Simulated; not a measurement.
An input:

```yaml
crystal:
  lattice:
    - [2.416452061, 0.0, 0.0]
    - [0.0, 2.416452061, 0.0]
    - [0.0, 0.0, 2.416452061]
  atoms:
    - { symbol: P, position: [0.0, 0.0, 0.0] }
hamiltonian:
  xc: pbesol
  pseudopotentials:
    kind: paw
    paw:
      P: "pseudopotentials/P.paw"
basis:
  ecutwfc: 420
  fft_grid_basis: typed
kpoints:
  mp_grid: { grid: [21, 21, 21], shift: [0, 0, 0] }
magnetization:
  spin_polarized: false
scf:
  occupations: { method: fermi_dirac, width: 0.1 }
```

Terminal output

```
Warning: the record states the generating functional pbe (its physics header spells it `PBE`), which answers neither for hamiltonian.xc's functional nor for the pbesol family's — results may be inconsistent (PPs are generated against a specific XC)
Engine: dft, x86_64-unknown-linux-gnu
Pseudopotentials: kind: paw
Pseudopotential: P, paw, valence charge 5, recommended cutoff 420 eV (normal) 
Functional definition: PBEsol
  exchange = pbesol_x
  correlation = pbesol_c
Crystal: 1 atoms, lattice volume = 14.110 Å³
Basis set: ecut = 420 eV, 257 PW (Γ)
Bands: 7, of which v1, the nominal top of the filled ones, is band 3 counted from 1 (2 counted from 0)
Symmetry: 48 space group operations
Space group: Pm-3m (ITA 221), of the structure as read, at distance tolerance 2.4e-5 Å
k-points: 286 of 9261
Non-local potential: P, projectors of the file, l = 0: 2, l = 1: 2, l = 2: 2
PAW form: soft (Blöchl's): semilocal exchange-correlation on the pseudo side does not see the compensation charge
PAW frozen core: P, regenerated for the run's functional, and the local potential with it (the file was generated under x = pbe(κ = 0.804, μ = 0.2195149727645171), c = pbe(β = 0.06672455060314922))
PAW one-centre angular grid: P, 110 points (default); XC on 64 Gauss nodes
Initial density: superposition of atomic densities (neutral atoms: chi_scale 0, normalization atom), corrected by the library's trained network
Initial wavefunctions: pseudopotential atomic-orbital guess
Functional: x = pbesol(κ = 0.804, μ = 0.12345679012345678), c = pbesol(β = 0.046)
SCF iter   1: F=—  HF=-740.068048 eV  |F-HF|=—  |Δ(HF+E_count)|=         —  Δρ=1.43e-3  dr2=9.50e-5  ethr=1.77e-3  ⟨swp⟩=5.9  Hψ=18457  notcnv=0
SCF iter   2: F=—  HF=-740.068080 eV  |F-HF|=—  |Δ(HF+E_count)|=   3.23e-5  Δρ=7.47e-4  dr2=3.17e-5  ethr=1.90e-6  ⟨swp⟩=2.1  Hψ=4867  notcnv=0
SCF iter   3: F=—  HF=-740.068100 eV  |F-HF|=—  |Δ(HF+E_count)|=   2.03e-5  Δρ=1.62e-4  dr2=3.88e-6  ethr=6.34e-7  ⟨swp⟩=2.2  Hψ=2638  notcnv=0
SCF iter   4: F=—  HF=-740.068099 eV  |F-HF|=—  |Δ(HF+E_count)|=   1.55e-6  Δρ=6.00e-5  dr2=5.76e-7  ethr=7.76e-8  ⟨swp⟩=1.7  Hψ=2275  notcnv=0
iter 5 did not close the SCF: its close was put off for the readings that it lacked (scf_convergence_deferred on its scf_iter line)
SCF iter   5: F=-740.068099 eV  HF=-740.068099 eV  |F-HF|=3.04e-11  |Δ(HF+E_count)|=   2.83e-7  Δρ=9.29e-7  dr2=3.56e-11  ethr=1.15e-8  ⟨swp⟩=2.3  Hψ=2652  notcnv=0
SCF iter   6: F=-740.068099 eV  HF=-740.068099 eV  |F-HF|=6.37e-12  |Δ(HF+E_count)|=  9.09e-13  Δρ=3.02e-7  dr2=1.31e-11  ethr=1.00e-12  ⟨swp⟩=1.0  Hψ=5564  notcnv=0
SCF 1 converged in 6 iterations: F = -740.068099 eV  dr2 = 1.31e-11
SCF converged after 6 iterations
Free energy (F): -740.068099 eV
Harris-Foulkes:  -740.068099 eV  (|F-HF|=6.37e-12)
Internal energy: -740.060329 eV  (E = F + TS)
E sigma→0 (E₀):  -740.064214 eV
Entropy (-TS):   -0.007770 eV (-7.770 meV/atom)
Fermi energy:    11.524292 eV
--- Per-component energies (eV) ---
  E_band       = 22.943248
  E_kinetic    = 72.255511
  E_local      = -23.739692  (includes V_loc(G=0)·N_el)
  E_nonlocal   = 33.494103
  E_hartree    = 5.337062
  E_xc         = -62.105506
  E_vxc        = -62.187039  (∫ρ·V_xc dr)
  E_paw        = -554.004599  (= ΣΔE_a)
  E_vpaw       = -7.553748  (= ΣTr[D̂ρ^β])
  E_aug_tail   = 0.000003  (compensation charges beyond the density's cutoff)
  E_ewald      = -211.343308
  E_core_change = 0.046096  (= ΣΔE_core)
  E_smearing   = -0.007770  (= −TS)
  E_closure    = 0.000000  (closes the sum)
  Σ components = -740.068099   (vs F -740.068099, Δ=0.00e0)
```

Launched by

```sh
dft run input.yaml --threads 2 --pin off --max-ram 5120MiB --backend cpu --events-out ev --progress --plain --runs-dir out
```

On 2 threads of AMD EPYC 7R43 64-Core Processor (Zen 3) (shared host) this took about 0.96 s of wall time and 1.6 s of CPU time.
